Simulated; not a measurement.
Computed with DFT PBE, scalar-relativistic, plane waves, PAW. Several structures of Si₂SnSe₂ were relaxed, and the powder pattern of one of them was computed from 10° to 70° in 2θ (λ = 1.5406 Å; lines under 1 % are left out).

Cu Kα1 powder pattern (kinematic, no thermal factors).
2θ (°) (relative intensity): 16.42 (23), 17.20 (59), 23.86 (55), 24.41 (19), 29.56 (100), 33.19 (4), 34.79 (82), 37.61 (17), 38.70 (12), 39.06 (15), 41.63 (78), 42.63 (23), 48.85 (5), 50.03 (28), 50.73 (11), 52.16 (13), 53.01 (5), 53.29 (3), 53.97 (6), 56.16 (5), 56.43 (3), 57.07 (1), 59.19 (27), 61.36 (3), 62.99 (22), 64.24 (3), 65.23 (3), 65.83 (6), 67.05 (37), 67.78 (6), 69.66 (2)

Task: Which structure gives it?
A.

```cif
data_structure
_symmetry_space_group_name_H-M 'P4/mmm'
_symmetry_Int_Tables_number 123
_cell_length_a 4.0804
_cell_length_b 4.0804
_cell_length_c 7.4532
_cell_angle_alpha 90.000
_cell_angle_beta 90.000
_cell_angle_gamma 90.000
_cell_volume 124.09
loop_
_atom_site_label
_atom_site_type_symbol
_atom_site_symmetry_multiplicity
_atom_site_Wyckoff_symbol
_atom_site_fract_x
_atom_site_fract_y
_atom_site_fract_z
_atom_site_occupancy
Si1 Si 2 g 0.00000 0.00000 0.15394 1
Sn1 Sn 1 d 0.50000 0.50000 0.50000 1
Se1 Se 1 c 0.50000 0.50000 0.00000 1
Se2 Se 1 b 0.00000 0.00000 0.50000 1
```

B.

```cif
data_structure
_symmetry_space_group_name_H-M 'P6_3/mmc'
_symmetry_Int_Tables_number 194
_cell_length_a 3.4828
_cell_length_b 3.4828
_cell_length_c 24.8033
_cell_angle_alpha 90.000
_cell_angle_beta 90.000
_cell_angle_gamma 120.000
_cell_volume 260.56
loop_
_atom_site_label
_atom_site_type_symbol
_atom_site_symmetry_multiplicity
_atom_site_Wyckoff_symbol
_atom_site_fract_x
_atom_site_fract_y
_atom_site_fract_z
_atom_site_occupancy
Si1 Si 4 f 0.66667 0.33333 0.17142 1
Sn1 Sn 2 a 0.00000 0.00000 0.00000 1
Se1 Se 4 f 0.33333 0.66667 0.11218 1
```

C.

```cif
data_structure
_symmetry_space_group_name_H-M 'P-3m1'
_symmetry_Int_Tables_number 164
_cell_length_a 4.0852
_cell_length_b 4.0852
_cell_length_c 8.9169
_cell_angle_alpha 90.000
_cell_angle_beta 90.000
_cell_angle_gamma 120.000
_cell_volume 128.88
loop_
_atom_site_label
_atom_site_type_symbol
_atom_site_symmetry_multiplicity
_atom_site_Wyckoff_symbol
_atom_site_fract_x
_atom_site_fract_y
_atom_site_fract_z
_atom_site_occupancy
Si1 Si 2 d 0.33333 0.66667 0.46194 1
Sn1 Sn 1 a 0.00000 0.00000 0.00000 1
Se1 Se 2 d 0.33333 0.66667 0.20078 1
```

D.

```cif
data_structure
_symmetry_space_group_name_H-M 'P4mm'
_symmetry_Int_Tables_number 99
_cell_length_a 5.1526
_cell_length_b 5.1526
_cell_length_c 5.3945
_cell_angle_alpha 90.000
_cell_angle_beta 90.000
_cell_angle_gamma 90.000
_cell_volume 143.22
loop_
_atom_site_label
_atom_site_type_symbol
_atom_site_symmetry_multiplicity
_atom_site_Wyckoff_symbol
_atom_site_fract_x
_atom_site_fract_y
_atom_site_fract_z
_atom_site_occupancy
Si1 Si 2 c 0.50000 0.00000 0.35015 1
Sn1 Sn 1 b 0.50000 0.50000 0.06499 1
Se1 Se 2 c 0.50000 0.00000 0.75535 1
```

Result: D. Its strongest line, at 2θ = 29.56°, has d = λ/(2 sin θ) = 3.019 Å and is the (1 1 1) reflection of the conventional P4mm cell with a = 5.153 Å, c = 5.394 Å. The others have their strongest lines at 31.0° (A); 33.0° (B); 27.1° (C).

The cells needn't be stable.
